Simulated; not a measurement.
# MgF2: the cell at several levels of theory

One table from this session's results is given with a row withheld; the runs are named, their logs left out.

Program: an electronic-structure code. PAW datasets, plane waves, zero pressure. Values at 0 K without nuclear motion; spin polarisation is off, and the phase may be a hypothetical one.

## The system as given

This is the cell as the run starts from it, not yet at rest; its lengths are not the crystal's.

Space group Fm-3m (No. 225), cubic; conventional cell a = 4.449 Å, 7.34 Å³ an atom. Around Mg lie 8 F at 1.93 Å; around F lie 4 Mg at 1.93 Å.

As a file:

```cif
data_structure
_symmetry_space_group_name_H-M 'Fm-3m'
_symmetry_Int_Tables_number 225
_cell_length_a 4.4492
_cell_length_b 4.4492
_cell_length_c 4.4492
_cell_angle_alpha 90.000
_cell_angle_beta 90.000
_cell_angle_gamma 90.000
_cell_volume 88.07
loop_
_atom_site_label
_atom_site_type_symbol
_atom_site_symmetry_multiplicity
_atom_site_Wyckoff_symbol
_atom_site_fract_x
_atom_site_fract_y
_atom_site_fract_z
_atom_site_occupancy
Mg1 Mg 4 a 0.00000 0.00000 0.00000 1
F1 F 8 c 0.25000 0.75000 0.75000 1
```

The first run:

The input, input.yaml:

```yaml
crystal:
  lattice:
    - [0.0, 2.22458114, 2.22458114]
    - [2.22458114, 0.0, 2.22458114]
    - [2.22458114, 2.22458114, 0.0]
  atoms:
    - { symbol: Mg, position: [0.0, 0.0, 0.0] }
    - { symbol: F, position: [0.25, 0.25, 0.25] }
    - { symbol: F, position: [0.75, 0.75, 0.75] }
kpoints:
  mp_grid: { grid: [10, 10, 10] }
hamiltonian:
  xc: pbe
scf:
  occupations: { method: fermi_dirac, width: 0.02 }
relax:
  f_tol: 0.005
  cell: {}
output:
  write_density: true
  write_potential: true
  elf: true
  volumetric_format: npy
```

On the command line:

```bash
$ dft run input.yaml --threads 2 --pin off --max-ram 2211MiB --backend cpu --events-out ev --progress --plain --runs-dir out
```

Among the steps run: Relaxation with PBE; r2SCAN: cell and atoms; Relaxing with PBEsol; LDA: cell and atoms; Relaxation with HSE06.

One table of the session follows, with a row left open; its other results are not shown here.

| level | a (Å) | volume (Å³/atom) |
| --- | --- | --- |
| PBE | 4.999 | 10.408 |
| r2SCAN | 4.923 | 9.941 |
| PBEsol | 4.937 | 10.030 |
| LDA | ? | ? |
| HSE06 | 4.935 | 10.014 |

**Question.** Estimate the row for LDA.

**Answer.** a (Å): 4.855; volume (Å³/atom): 9.539. In the column «a (Å)» it is the lowest.

What this shows: The first relaxation changed the volume by +41.8 % from the start. The volume runs from LDA (least) to PBE (most), a spread of 9.1 %, or 2.9 % in length if all axes shared it alike. The meshes differ: PBE 10×10×10, r2SCAN 8×8×8, PBEsol 8×8×8, LDA 8×8×8, HSE06 6×6×6.

Wall time of the runs with 3 atoms in the input: LDA relaxation, 3.2 s; PBEsol relaxation, 3.5 s; r2SCAN relaxation, 7.6 s; PBE relaxation, 7.8 s; HSE06 relaxation, 45 s. They ran on 2 threads of Arm Neoverse V1. This isn't a like-for-like benchmark. The hosts were shared with other jobs. The program was a development build.
